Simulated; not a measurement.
Equation of state of manganese, simple cubic

These are results of an electronic-structure code, DFT, BLYP, plane waves (420 eV) with PAW, scalar-relativistic, not measurements. The PAW files were generated under PBE, with cores re-solved for the functional.

The cell is scaled uniformly from the relaxed one, with fractional coordinates and shape fixed. Energies are extrapolated to zero smearing, pressures are those at the given smearing. Magnetic state: spin not included. Spin polarisation is off; a magnetic state may lie lower.

| V (Å³/atom) | E − E₀ (meV/atom) | P (GPa) |
| --- | --- | --- |
| 10.916 | 126.0 | 31.70 |
| 11.412 | 50.4 | 18.77 |
| 11.908 | 10.7 | 8.36 |
| 12.404 | 0.1 | -0.03 |
| 12.900 | 12.7 | -6.80 |
| 13.396 | 44.3 | -12.25 |
| 13.893 | 91.0 | -16.62 |

Fit a third-order Birch-Murnaghan equation.

V₀ = 12.37 Å³/atom, B₀ = 190 GPa, B₀′ = 4.4.

Time and hardware: 7 timed runs behind this (BLYP equation of state) took 0.77 to 1.1 s of wall time each (median 0.8 s), on 2 threads of Intel Xeon Platinum 8259CL (Skylake/Cascade Lake). The hosts were shared, and the program was a development build.
